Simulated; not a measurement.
Equation of state of lead, dhcp

The calculation used an electronic-structure code, DFT, r2SCAN, plane waves (500 eV) with PAW, scalar-relativistic. (PAW data from PBE, frozen cores regenerated.)

The cell is scaled uniformly from the relaxed one, with fractional coordinates and shape fixed. Energies are extrapolated to zero smearing, pressures are those at the given smearing. Magnetic state: spin not included.

| V (Å³/atom) | E − E₀ (meV/atom) | P (GPa) |
| --- | --- | --- |
| 27.318 | 79.5 | 7.74 |
| 28.560 | 32.5 | 4.57 |
| 29.801 | 7.5 | 2.05 |
| 31.043 | 0.0 | 0.05 |
| 32.285 | 6.4 | -1.55 |
| 33.526 | 23.9 | -2.81 |
| 34.768 | 50.2 | -3.81 |

Q: Fit a third-order Birch-Murnaghan equation.

A: V₀ = 31.05 Å³/atom, B₀ = 45 GPa, B₀′ = 4.7.

Run times: 7 timed runs behind this (r2SCAN equation of state) took 30 to 39 s of wall time each (median 34 s), on one thread of Intel Xeon Platinum 8259CL (Skylake/Cascade Lake). Shared hosts; development build.
